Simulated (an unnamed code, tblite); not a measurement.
Sr$_{2}$TeS: GFN1-xTB, run from Python

These are simulated results from tblite 0.8.0, not measurements. The cell was built from a prototype and was relaxed with r2SCAN in plane waves (unnamed code). It may be hypothetical. All runs are without spin polarisation.

Space group R-3m (No. 166), trigonal; conventional cell a = 4.493 Å, c = 22.203 Å, 32.35 Å³ an atom. S is surrounded by 6 Sr at 3.09 Å; Te is surrounded by 6 Sr at 3.29 Å; Sr is surrounded by 3 S at 3.09 Å and 3 Te at 3.29 Å.

tblite solves periodic systems at the zone centre alone, so the script builds a cluster of 3×3×1 conventional cells (108 atoms), which folds in a coarse mesh of k points.

Input script:

```python
import json
from ase import Atoms
from ase.build import make_supercell
from ase.units import Bohr, GPa, Hartree
from tblite.interface import Calculator

atoms = Atoms(['S', 'Te', 'Sr', 'Sr'],
              cell=[[2.246529, 1.297034, 7.400944], [-2.246529, 1.297034, 7.400944], [-0.0, -2.594068, 7.400944]],
              scaled_positions=[[1.0, 0.0, -0.0], [0.5, 0.5, 0.5], [0.257783, 0.257783, 0.257783], [0.742217, 0.742217, 0.742217]],
              pbc=True)
cluster = make_supercell(atoms, [[3, -3, 0], [0, 3, -3], [1, 1, 1]])
calc = Calculator('GFN1-xTB', cluster.numbers, cluster.positions / Bohr, lattice=cluster.cell[:] / Bohr, periodic=cluster.pbc)
calc.set('temperature', 0.02 / Hartree)
calc.set('max-iter', 150)
res = calc.singlepoint()
levels = res.get('orbital-energies') * Hartree
nv = round(res.get('orbital-occupations').sum() / 2)
cells = len(cluster) // len(atoms)
out = {'energy_per_cell': res.get('energy') * Hartree / cells, 'homo': levels[nv - 1], 'lumo': levels[nv],
       'stress': (-res.get('virial') * Hartree / cluster.get_volume() / GPa).tolist(), 'charges': res.get('charges')[:len(atoms)].tolist(), 'electrons': 2 * nv / cells}
json.dump(out, open('results.json', 'w'))
for key, value in out.items():
    print(key, value)
```

Command: `python run.py`.

The log:

```
------------------------------------------------------------
  cycle        total energy    energy error   density error
------------------------------------------------------------
      1     -236.6791998618  -2.3614687E+02   8.8518128E-01
      2      13798.35670375   1.4035036E+04   1.8769055E+00
      3      12462.81883269  -1.3355379E+03   1.8800496E+00
      4      2150.780865634  -1.0312038E+04   8.5330343E-01
      5      1682.502555816  -4.6827831E+02   6.8631265E-01
      6      44.38208378630  -1.6381205E+03   4.4978566E-01
      7      197.2804474802   1.5289836E+02   3.9327158E-01
      8      321.8760321483   1.2459558E+02   3.9502676E-01
      9      93.70819832591  -2.2816783E+02   3.0566504E-01
     10     -193.7796351042  -2.8748783E+02   1.1250385E-01
     11     -172.8460641678   2.0933571E+01   1.3629152E-01
     12     -243.6362304106  -7.0790166E+01   4.9856396E-02
     13     -240.4144900678   3.2217403E+00   4.4493141E-02
     14     -244.0950562841  -3.6805662E+00   3.9557175E-02
     15     -242.6098834602   1.4851728E+00   3.8002595E-02
     16     -242.9428308016  -3.3294734E-01   3.0404997E-02
     17     -244.2555290180  -1.3126982E+00   3.7839667E-03
     18     -244.1913628019   6.4166216E-02   6.3562028E-03
     19     -244.2768618640  -8.5499062E-02   1.7899733E-03
     20     -244.2517046200   2.5157244E-02   3.0967426E-03
     21     -244.2730099643  -2.1305344E-02   1.8061433E-03
     22     -244.2824042501  -9.3942859E-03   7.5848446E-04
     23     -244.2832675297  -8.6327958E-04   3.1204432E-04
     24     -244.2835036371  -2.3610738E-04   1.0302344E-04
     25     -244.2835239106  -2.0273448E-05   6.0106399E-05
     26     -244.2835379022  -1.3991618E-05   1.3814600E-05
     27     -244.2835377144   1.8779113E-07   8.2316710E-06
------------------------------------------------------------

energy_per_cell -246.19606089422373
homo 61.41149032385001
lumo 64.19786143362626
stress [[-13.43983677143634, -0.00892725369012194, 0.0052655037867244455], [-0.00892725369012194, -13.450274412601729, 0.0038836419756096362], [0.005265503786724437, 0.0038836419756096076, -14.141719377733219]]
charges [-1.1285589092829424, -0.8811803031329936, 1.0014692626221724, 0.9998972196206194]
electrons 16.0
```

The cycle table is in hartree for the whole cluster, and the lines after it are in eV (the energy for one cell). The printed stress is in GPa and positive in compression, and the pressure is its mean diagonal.

GFN1-xTB gives a gap of 2.79 eV. On the same cell, plane-wave PBE (unnamed code, 6×6×6 k points and the special points) gives a gap of 1.70 eV and r2SCAN a gap of 2.07 eV; on shared hosts these took about 9.1 and 20 core-seconds on the 4-atom cell. Spin-orbit coupling, left out in all these runs, can cut or reorder the gap by tenths of an eV, up to about 1 eV with Pb or Bi. xTB was fitted to molecules, so gaps, charges and pressures of solids can be far off, and the gap also depends on the size of the cluster.

The same script was run on cells scaled at fixed shape and fractional coordinates:

| volume (Å³/atom) | energy (meV/atom) | pressure (GPa, positive in compression) | gap (eV) |
| --- | --- | --- | --- |
| 28.47 | -336.5 | -14.04 | 3.89 |
| 30.41 | -167.1 | -13.90 | 3.29 |
| 32.35 | 0.0 | -13.68 | 2.79 |
| 34.29 | 164.2 | -13.42 | 2.36 |
| 36.23 | 325.3 | -13.16 | 2.00 |

The minimum lies beyond the smallest of these volumes.

xTB was fitted mostly to molecules, and a small cluster samples few k points, so gaps, pressures and kinks along a curve can be far from a solid's.

Spin-orbit coupling is left out, which matters wherever the heavy atoms make up the band edges.
